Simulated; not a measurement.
The system is PdAu.

```
Pd Au
1.0
     0.00000    2.43460    2.43460
     2.43460    0.00000    2.43460
     2.43460    2.43460    0.00000
Pd Au
1 1
Direct
  0.00000 0.00000 0.00000
  0.50000 0.50000 0.50000
```

The cell was built by a generator and needn't be a form met in nature.

- Program: an electronic-structure code
- Task: relaxation of cell and atoms
- Functional: PBE
- Dispersion: D4
- Potentials or basis: built-in PAW
- Cutoff: 420 eV (not typed: the program's choice for these potentials)
- k mesh: 9 × 9 × 9
- Occupations: fermi-dirac, width 0.05 eV
- Spin: no spin polarisation

At the start: volume 14.43 Å³/atom.

Question: Where does the relaxation end?

Answer: It ends after 8 steps and the volume is 18.62 Å³/atom (+29.0 %); space group Fm-3m (No. 225, to 0.05 Å).

The path:
| step | energy change (eV) | largest force (eV/Å) | volume (Å³) |
| --- | --- | --- | --- |
| 1 | 0.0000 | 0.0000 | 28.86 |
| 2 | -1.0880 | 0.0000 | 33.29 |
| 3 | -1.2707 | 0.0000 | 35.65 |
| 4 | -1.2955 | 0.0000 | 37.35 |
| 5 | -1.2965 | 0.0000 | 37.08 |
| 6 | -1.3059 | 0.0000 | 37.08 |
| 7 | -1.3062 | 0.0000 | 37.24 |
| 8 | -1.3062 | 0.0000 | 37.24 |

Final structure:
```
Pd Au
1.0
     0.00000    2.65055    2.65055
     2.65055    0.00000    2.65055
     2.65055    2.65055    0.00000
Pd Au
1 1
Direct
  0.00000 0.00000 0.00000
  0.50000 0.50000 0.50000
```

Caveat: the volume moved by over 15 %; the plane-wave basis is chosen anew once the cell has moved, so the energies of steps on either side of that aren't comparable; pairwise dispersion overbinds metals, which lowers pressure and volume.

The PBE+D4 cell relaxation behind this (2 atoms in its input) took 8.1 s (wall time) on 2 threads of Arm Neoverse V1, with a peak memory of 0.33 GiB. The command was `dft run input.yaml --threads 2 --pin off --max-ram 5632MiB --backend cpu --events-out ev --progress --plain --runs-dir out`. The host was shared, and the program was a development build.
